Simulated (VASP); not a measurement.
## K$_{2}$S in VASP 6.6.1, single-point calculation

INCAR

```
ENCUT = 520
NSW = 0
NBANDS = 19
IBRION = -1
LREAL = .FALSE.
PREC = Accurate
ISMEAR = -1
LCHARG = .FALSE.
NELM = 68
SIGMA = 0.3
LASPH = .TRUE.
LWAVE = .FALSE.
ISIF = 2
GGA = PE
EDIFF = 1E-7
```

KPOINTS

```
KPOINTS created by Atomic Simulation Environment
0
Gamma
6 6 6
0 0 0
```

POSCAR

```
S  K
 1.0000000000000000
     0.0000000000000000    3.7027568515999998    3.7397844200999999
     3.7027568515999998    0.0000000000000000    3.7397844200999999
     3.7027568515999998    3.7027568515999998    0.0000000000000000
 S   K
   1   2
Cartesian
  0.0000000000000000  0.0000000000000000  0.0000000000000000
  1.8513784257999997  1.8513784257999997  1.8698922100499997
  5.5541352773999986  5.5541352773999986  5.6096766301500001
```

The recommended PBE PAW datasets give the neutral cell 24 valence electrons.

Command

```
mpirun -np 1 vasp_std
```

**Question.** Predict the outcome of this run.

**Answer.** It converged. Results: gap between bands v and c on the k mesh 2.34 eV; least direct gap on the k mesh 2.53 eV; pressure 0.3 GPa. Band v is the last that the valence electrons fill when counted band by band, and c is the next.

OSZICAR

```
N       E                     dE             d eps       ncg     rms          rms(c)
DAV:   1     0.158708974313E+03    0.15871E+03   -0.10879E+04  1140   0.109E+03
DAV:   2     0.210942741456E+01   -0.15660E+03   -0.15229E+03  1253   0.309E+02
DAV:   3    -0.105332289373E+02   -0.12643E+02   -0.12590E+02  1997   0.665E+01
DAV:   4    -0.108523391575E+02   -0.31911E+00   -0.31891E+00  1621   0.100E+01
DAV:   5    -0.108663608694E+02   -0.14022E-01   -0.14021E-01  1805   0.143E+00    0.522E+00
DAV:   6    -0.948735550615E+01    0.13790E+01   -0.37188E+00  1552   0.733E+00    0.473E+00
DAV:   7    -0.940680462193E+01    0.80551E-01   -0.95116E-01  1524   0.312E+00    0.345E+00
DAV:   8    -0.943512516900E+01   -0.28321E-01   -0.28104E-01  1266   0.200E+00    0.106E+00
DAV:   9    -0.941749440047E+01    0.17631E-01   -0.96303E-02  1314   0.885E-01    0.569E-01
DAV:  10    -0.942366233072E+01   -0.61679E-02   -0.11634E-02  1260   0.401E-01    0.175E-01
DAV:  11    -0.942281718072E+01    0.84515E-03   -0.68340E-03  1332   0.252E-01    0.111E-01
DAV:  12    -0.942309042771E+01   -0.27325E-03   -0.23915E-03  1292   0.140E-01    0.118E-01
DAV:  13    -0.942310146689E+01   -0.11039E-04   -0.88357E-04  1280   0.945E-02    0.253E-02
DAV:  14    -0.942310499566E+01   -0.35288E-05   -0.32399E-05  1355   0.255E-02    0.105E-02
DAV:  15    -0.942310541072E+01   -0.41505E-06   -0.44393E-06  1395   0.696E-03    0.594E-03
DAV:  16    -0.942310572162E+01   -0.31090E-06   -0.39344E-07  1281   0.253E-03    0.240E-03
DAV:  17    -0.942310567250E+01    0.49116E-07   -0.94992E-07  1053   0.304E-03
   1 F= -.94231057E+01 E0= -.94097017E+01  d E =-.268079E-01
```

Standard output (part)

```
POSCAR found type information on POSCAR S K
 POSCAR found :  2 types and       3 ions
 LDA part: xc-table for (Slater+PW92), standard interpolation
 POSCAR, INCAR and KPOINTS ok, starting setup
 WAVECAR not read
 entering main loop
```

On sound settings PBE gives a gap of 2.35 eV on its mesh and a pressure of 0.3 GPa for the intended cell.

Time and hardware: the VASP run behind this (3 atoms in its input) took 77 s of wall time on one MPI rank of Intel Xeon Platinum 8488C. The host was shared with other jobs, which can slow a run.
